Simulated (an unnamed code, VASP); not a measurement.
# Cross-check of BiH3 between VASP and the unnamed code

One calculation is typed for both programs; each brings its own data sets. How far apart do they land? The cell is generated by rule, not measured, and may not be a known phase. The two relaxations start from unlike cells of this crystal (the structure described is the unnamed code's start), so only their ends are compared.

Method: plane waves, with VASP 6.6.1 beside it; PBEsol, in the unnamed code.

The structure was built from a prototype and need not be the compound's stable phase.

### Step 1. The structure

Symmetry: Cmcm, No. 63, orthorhombic system. Conventional cell: a = 5.887 Å, b = 5.887 Å, c = 8.326 Å, α = 90.00°, β = 90.00°, γ = 90.00°. Nearest to Bi lie 4 H at 1.86 to 2.08 Å. H has 1 Bi at 1.86 Å nearest. Nearest to H lie 2 Bi at 2.08 Å. Farther neighbours are not listed.

Structure file:

```xyz
8
Lattice="4.1628 0.0000 0.0000 0.0000 4.1628 0.0000 0.0000 0.0000 8.3257" Properties=species:S:1:pos:R:3 pbc="T T T"
Bi    4.1619    4.1619    0.0000
Bi    0.0010    0.0010    4.1628
H     2.3014    4.1590    0.0000
H     1.8614    0.0039    4.1628
H     0.0039    1.8614    4.1628
H     4.1590    2.3014    0.0000
H     0.0000    0.0000    2.0814
H     0.0000    0.0000    6.2442
```

### Step 2. VASP: relaxation of cell and atoms, PBEsol

The relaxed volume is the usual yardstick between codes: in a stiff, nearly cubic crystal its relative difference is about their pressure difference at one cell divided by the bulk modulus.

Lines of VASP's logs that name or quote its potential files are left out.

File INCAR:

```
SYSTEM = BiH3
PREC = Accurate
ENCUT = 500
EDIFF = 1E-07
NELM = 120
ISMEAR = 1
SIGMA = 0.2
LREAL = .FALSE.
ALGO = Normal
GGA = PS
NBANDS = 26
LORBIT = 11
LWAVE = .FALSE.
LCHARG = .FALSE.
ISIF = 3
IBRION = 2
NSW = 80
EDIFFG = -0.005
LASPH = .TRUE.
GGA_COMPAT = .FALSE.
NELMIN = 4
EFERMI = MIDGAP
KPAR = 2
```

File POSCAR:

```
BiH3
1.0
    4.5294177280     -0.3559631582      0.0000000000
   -0.3559631582      4.5294177280      0.0000000000
    0.0000000000      0.0000000000      8.2262396116
Bi H
2 6
Direct
    0.0494845181      0.0494845181      0.0000000000
    0.9505154819      0.9505154819      0.5000000000
    0.6435790834      0.0183196953      0.0000000000
    0.3564209166      0.9816803047      0.5000000000
    0.9816803047      0.3564209166      0.5000000000
    0.0183196953      0.6435790834      0.0000000000
    0.0000000000      0.0000000000      0.2500000000
    0.0000000000      0.0000000000      0.7500000000
```

File KPOINTS:

```
Automatic mesh
0
Gamma
8 8 4
0 0 0
```

Potentials, in the order of the species: Bi_d and H (PBE family, release 64).

The run is started by

```sh
> mpirun -np 2 vasp_std
```

Numbers of over 12 decimals in the logs are rounded to 6 here.

What it wrote:

```text
[banner, memory and clock lines left out]
running    2 mpi-ranks, on    1 nodes
 distrk:  each k-point on    1 cores,    2 groups
 distr:  one band on    1 cores,    1 groups

 POSCAR found type information on POSCAR BiH
 POSCAR found :  2 types and       8 ions
|                                                                             |
|               ----> ADVICE to this user running VASP <----                  |
|                                                                             |
|     You enforced a specific xc type in the INCAR file but a different       |
|     [... a line on the potential file left out ...]
|     I HOPE YOU KNOW WHAT YOU ARE DOING!                                     |
|                                                                             |

 LDA part: xc-table for (Slater+PW92), standard interpolation
 POSCAR, INCAR and KPOINTS ok, starting setup
 FFT: planning ... GRIDC
 FFT: planning ... GRID_SOFT
 FFT: planning ... GRID
 WAVECAR not read
 entering main loop
       N       E                     dE             d eps       ncg     rms          rms(c)
DAV:   1     0.302278607559E+03    0.30228E+03   -0.16313E+04  3292   0.130E+03
DAV:   2     0.223444622111E+01   -0.30004E+03   -0.29291E+03  3524   0.344E+02
DAV:   3    -0.253122715450E+02   -0.27547E+02   -0.27415E+02  4092   0.129E+02
DAV:   4    -0.261434705471E+02   -0.83120E+00   -0.83047E+00  4024   0.261E+01
DAV:   5    -0.261799834655E+02   -0.36513E-01   -0.36512E-01  5014   0.470E+00    0.608E+00
DAV:   6    -0.252580466153E+02    0.92194E+00   -0.72793E-01  4202   0.588E+00    0.296E+00
DAV:   7    -0.250362315864E+02    0.22182E+00   -0.82692E-01  4222   0.431E+00    0.643E-01
DAV:   8    -0.250452485490E+02   -0.90170E-02   -0.10376E-01  3498   0.277E+00    0.281E-01
DAV:   9    -0.250466257569E+02   -0.13772E-02   -0.12018E-02  3666   0.925E-01    0.119E-01
DAV:  10    -0.250479308331E+02   -0.13051E-02   -0.26221E-03  3750   0.271E-01    0.458E-02
DAV:  11    -0.250486374886E+02   -0.70666E-03   -0.87932E-04  3458   0.177E-01    0.274E-02
DAV:  12    -0.250486648909E+02   -0.27402E-04   -0.63779E-05  3954   0.442E-02    0.111E-02
DAV:  13    -0.250486756340E+02   -0.10743E-04   -0.15627E-05  3982   0.169E-02    0.373E-03
DAV:  14    -0.250486779615E+02   -0.23276E-05   -0.27091E-06  3470   0.123E-02    0.117E-03
DAV:  15    -0.250486781941E+02   -0.23259E-06   -0.30200E-07  3486   0.275E-03    0.547E-04
DAV:  16    -0.250486781886E+02    0.55275E-08   -0.49954E-08  2530   0.137E-03
   1 F= -.25048678E+02 E0= -.25049745E+02  d E =-.250487E+02
[... from here on, the cycles between the ionic steps are left out ...]
   2 F= -.25048960E+02 E0= -.25050026E+02  d E =-.281606E-03
  56 F= -.25064521E+02 E0= -.25065619E+02  d E =0.501280E-03
  57 F= -.25064658E+02 E0= -.25065757E+02  d E =0.364549E-03
  58 F= -.25064669E+02 E0= -.25065770E+02  d E =0.353774E-03
  59 F= -.25064703E+02 E0= -.25065802E+02  d E =0.320012E-03
  60 F= -.25064728E+02 E0= -.25065827E+02  d E =-.254717E-04
  61 F= -.25064785E+02 E0= -.25065882E+02  d E =-.826056E-04
  62 F= -.25064813E+02 E0= -.25065905E+02  d E =-.110634E-03
  63 F= -.25064817E+02 E0= -.25065910E+02  d E =-.114438E-03
  64 F= -.25064840E+02 E0= -.25065933E+02  d E =-.228328E-04
  65 F= -.25064846E+02 E0= -.25065940E+02  d E =-.288797E-04
 curvature:  -1.04 expect dE=-0.209E-04 dE for cont linesearch -0.129E-07
 trial: gam= 0.48001 g(F)=  0.827E-05 g(S)=  0.119E-04 ort =-0.885E-06 (trialstep = 0.864E+00)
 search vector abs. value=  0.338E-04
 bond charge predicted
       N       E                     dE             d eps       ncg     rms          rms(c)
DAV:   1    -0.250648811936E+02   -0.35350E-04   -0.10154E-03  3948   0.295E-01    0.234E-02
DAV:   2    -0.250648669245E+02    0.14269E-04   -0.49974E-05  4282   0.860E-02    0.129E-02
DAV:   3    -0.250648602358E+02    0.66887E-05   -0.20620E-05  4488   0.564E-02    0.297E-03
DAV:   4    -0.250648600164E+02    0.21939E-06   -0.38996E-06  3892   0.197E-02    0.123E-03
DAV:   5    -0.250648598870E+02    0.12941E-06   -0.11441E-07  2446   0.445E-03    0.315E-04
DAV:   6    -0.250648598904E+02   -0.33633E-08   -0.64454E-08  1714   0.273E-03
  66 F= -.25064860E+02 E0= -.25065954E+02  d E =-.140185E-04
 trial-energy change:   -0.000014  1 .order   -0.000014   -0.000017   -0.000011
 step:   2.3721(harm=  2.3721)  dis= 0.00112  next Energy=   -25.064869 (dE=-0.234E-04)
 reached required accuracy - stopping structural energy minimisation
```

From OUTCAR (step 2):

```text
ion  position               nearest neighbor table
   1  0.049  0.049  0.000-   3 1.83   6 1.83   7 2.08   8 2.08
   2  0.951  0.951  0.500-   4 1.83   5 1.83   7 2.08   8 2.08
   3  0.644  0.018  0.000-   1 1.83
   4  0.356  0.982  0.500-   2 1.83
   5  0.982  0.356  0.500-   2 1.83
   6  0.018  0.644  0.000-   1 1.83
   7  0.000  0.000  0.250-   1 2.08   2 2.08
   8  0.000  0.000  0.750-   1 2.08   2 2.08

  LATTYP: Found a base centered orthorhombic cell.
 ALAT       =     5.9021560546
 B/A-ratio  =     1.1705844174
 C/A-ratio  =     1.3937685713

 Subroutine GETGRP returns: Found  8 space group operations
 (whereof  4 operations were pure point group operations)

The static configuration has the point symmetry C_2v.
 The point group associated with its full space group is D_2h.

 Found     63 irreducible k-points:

   k-points           NKPTS =     63   k-points in BZ     NKDIM =     63   number of bands    NBANDS=     26

   dimension x,y,z NGX =    36 NGY =   36 NGZ =   60
   dimension x,y,z NGXF=    72 NGYF=   72 NGZF=  120

   ENCUT  =  500.0 eV  36.75 Ry    6.06 a.u.   8.28  8.28 15.00*2*pi/ulx,y,z

   NELECT =      36.0000    total number of electrons

 k-points in reciprocal lattice and weights: Automatic mesh
   0.00000000  0.00000000  0.00000000       0.004
   0.12500000 -0.00000000  0.00000000       0.016
   0.25000000 -0.00000000  0.00000000       0.016
   0.37500000 -0.00000000  0.00000000       0.016
   0.50000000 -0.00000000  0.00000000       0.008
   0.12500000  0.12500000  0.00000000       0.008
   0.25000000  0.12500000  0.00000000       0.016
   0.37500000  0.12500000  0.00000000       0.016
   0.50000000  0.12500000  0.00000000       0.016
[...]
-0.37500000  0.37500000  0.50000000       0.008
   0.50000000  0.50000000  0.50000000       0.004

 average (electrostatic) potential at core
       1-109.3991       2-109.3991       3 -35.0553       4 -35.0553       5 -35.0553
       6 -35.0553       7 -34.5511       8 -34.5511

 E-fermi :   0.9923

 k-point     1 :       0.0000    0.0000    0.0000
  band No.  band energies     occupation
    ...
     14      -1.1874      2.00000
     15      -1.0293      2.00000
     16      -0.8036      2.00000
     17      -0.7351      2.00000
     18       0.6512      2.03663
     19       1.6172     -0.00009
     20       3.0355     -0.00000
     21       3.0807     -0.00000
     22       3.0947     -0.00000
     23       3.3498     -0.00000
    ...

 k-point     2 :       0.1250   -0.0000    0.0000
  band No.  band energies     occupation
    ...
     14      -1.6949      2.00000
     15      -1.4157      2.00000
     16      -0.9793      2.00000
     17      -0.8686      2.00000
     18       0.6505      2.03632
     19       1.6572     -0.00003
     20       2.9950     -0.00000
     21       3.1215     -0.00000
     22       3.8599     -0.00000
     23       4.1248     -0.00000
    ...

 k-point     3 :       0.2500   -0.0000    0.0000
  band No.  band energies     occupation
    ...
     14      -2.6773      2.00000
     15      -2.3295      2.00000
     16      -1.1304      2.00000
     17      -1.0042      2.00000
     18       0.6753      2.04749
     19       1.7533     -0.00000
     20       3.0037     -0.00000
     21       3.1204     -0.00000
     22       5.0984      0.00000
     23       5.3249      0.00000
    ...

  Total        0.0119844      0.0119844      0.0257613      0.0034127      0.0000000      0.0000000
  in kB        0.1237021      0.1237021      0.2659063      0.0352260      0.0000000      0.0000000
  external PRESSURE =       0.1711035 kB  Pullay stress =       0.0000000 kB

  energy-cutoff  :      500.00
  volume of cell :      155.22
      direct lattice vectors                 reciprocal lattice vectors
     4.441921103 -0.917273577  0.000000000     0.235155756  0.048560557  0.000000000
    -0.917273577  4.441921103  0.000000000     0.048560557  0.235155756  0.000000000
     0.000000000  0.000000000  8.217388833     0.000000000  0.000000000  0.121693158

 POSITION                                       TOTAL-FORCE (eV/Angst)
 -----------------------------------------------------------------------------------
      0.21564      0.21564      0.00000        -0.000043     -0.000043      0.000000
      3.30900      3.30900      4.10869         0.000043      0.000043      0.000000
      1.91556      3.73446      0.00000        -0.003266     -0.003161      0.000000
      1.60908     -0.20981      4.10869         0.003266      0.003161      0.000000
     -0.20981      1.60908      4.10869         0.003161      0.003266      0.000000
      3.73446      1.91556      0.00000        -0.003161     -0.003266      0.000000
      0.00000      0.00000      2.05435        -0.000000      0.000000      0.000000
      0.00000      0.00000      6.16304        -0.000000      0.000000      0.000000
 -----------------------------------------------------------------------------------
    total drift:                               -0.000000      0.000000     -0.000000

  FREE ENERGIE OF THE ION-ELECTRON SYSTEM (eV)
  ---------------------------------------------------
  free  energy   TOTEN  =       -25.0648598904 eV

  energy  without entropy=      -25.0681418242  energy(sigma->0) =      -25.06595387

 reached required accuracy - stopping structural energy minimisation

 total charge
# of ion       s       p       d       tot
------------------------------------------
    1        1.518   1.392   9.961  12.870
    2        1.518   1.392   9.961  12.870
    3        0.499   0.009   0.000   0.508
    4        0.499   0.009   0.000   0.508
    5        0.499   0.009   0.000   0.508
    6        0.499   0.009   0.000   0.508
    7        0.499   0.007   0.000   0.506
    8        0.499   0.007   0.000   0.506
--------------------------------------------------
tot          6.028   2.833  19.922  28.783

[... 3 further parts left out ...]
```

The run keeps the 8 symmetry operations of its start, so it cannot find a distortion of lower symmetry.

(Part 1 of 2 ends here.)

[Lines on the potential files, build, host, timing and source positions are cut from VASP's logs without a mark.]

[Logs are printed without paths, hosts, clocks, repeated set-up lines and the standing remarks that a program may print on its own settings, such as how far it seeks lower states.]

[Hosts, paths, dates, database ids (printed as entryN), source tags and the programs' standing remarks are cut or masked in the printed files.]

[VASP runs that did not converge can be left out without a line of their own.]
